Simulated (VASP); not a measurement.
# A VASP 6.6.1 single-point calculation on KH

INCAR

```
NELM = 120
PREC = Accurate
GGA = CA
LWAVE = .FALSE.
ENCUT = 520
ISIF = 2
SIGMA = 0.1
NBANDS = 29
ISMEAR = -1
NSW = 0
LASPH = .TRUE.
LCHARG = .FALSE.
EDIFF = 1E-7
LREAL = .FALSE.
IBRION = -1
```

KPOINTS

```
KPOINTS created by Atomic Simulation Environment
0
Gamma
8 8 8
0 0 0
```

POSCAR

```
K  H
 1.0000000000000000
     0.0000000000000000    2.8291145075731059    2.8291145075731059
     2.8291145075731059   -0.0000000000000000    2.8291145075731059
     2.8291145075731059    2.8291145075731059    0.0000000000000000
 K   H
   1   1
Cartesian
  0.0000000000000000  0.0000000000000000  0.0000000000000000
  2.8291145075731059  2.8291145075731059  2.8291145075731059
```

The recommended LDA PAW datasets give the neutral cell 10 valence electrons.

Command

```
mpirun -np 1 vasp_std
```

Problem. How does this run end, and what does it give?

Solution. It converged. Results: gap between bands v and c on the k mesh 3.06 eV; least direct gap on the k mesh 3.06 eV; pressure -1.5 GPa. Band v is the last that the valence electrons fill when counted band by band, and c is the next.

OSZICAR

```
N       E                     dE             d eps       ncg     rms          rms(c)
DAV:   1     0.854073323148E+02    0.85407E+02   -0.38532E+03  1682   0.309E+02
DAV:   2    -0.303272662384E+01   -0.88440E+02   -0.74446E+02  1973   0.112E+02
DAV:   3    -0.569043197718E+01   -0.26577E+01   -0.26440E+01  2170   0.184E+01
DAV:   4    -0.572594585240E+01   -0.35514E-01   -0.35485E-01  1990   0.202E+00
DAV:   5    -0.572689912588E+01   -0.95327E-03   -0.95326E-03  2081   0.288E-01    0.426E+00
DAV:   6    -0.523840550775E+01    0.48849E+00   -0.25727E-01  2193   0.106E+00    0.302E+00
DAV:   7    -0.512293613448E+01    0.11547E+00   -0.17877E-01  2002   0.775E-01    0.175E+00
DAV:   8    -0.512779442894E+01   -0.48583E-02   -0.18693E-02  2052   0.454E-01    0.340E-01
DAV:   9    -0.512759491081E+01    0.19952E-03   -0.23941E-04  2037   0.671E-02    0.153E-01
DAV:  10    -0.512771000879E+01   -0.11510E-03   -0.91309E-05  1935   0.380E-02    0.172E-02
DAV:  11    -0.512770900821E+01    0.10006E-05   -0.45960E-06  2076   0.106E-02    0.222E-02
DAV:  12    -0.512770926181E+01   -0.25360E-06   -0.98086E-07  1904   0.344E-03    0.533E-03
DAV:  13    -0.512770928412E+01   -0.22301E-07   -0.14558E-07  1989   0.104E-03
   1 F= -.51277093E+01 E0= -.51277093E+01  d E =-.514606E-07
```

On sound settings LDA gives a gap of 3.06 eV on its mesh and a pressure of -1.5 GPa for the intended cell.

The VASP run behind this (2 atoms in its input) took 42 s (wall time) on one MPI rank of Intel Xeon Platinum 8488C. The host was shared with other jobs, which can slow a run.
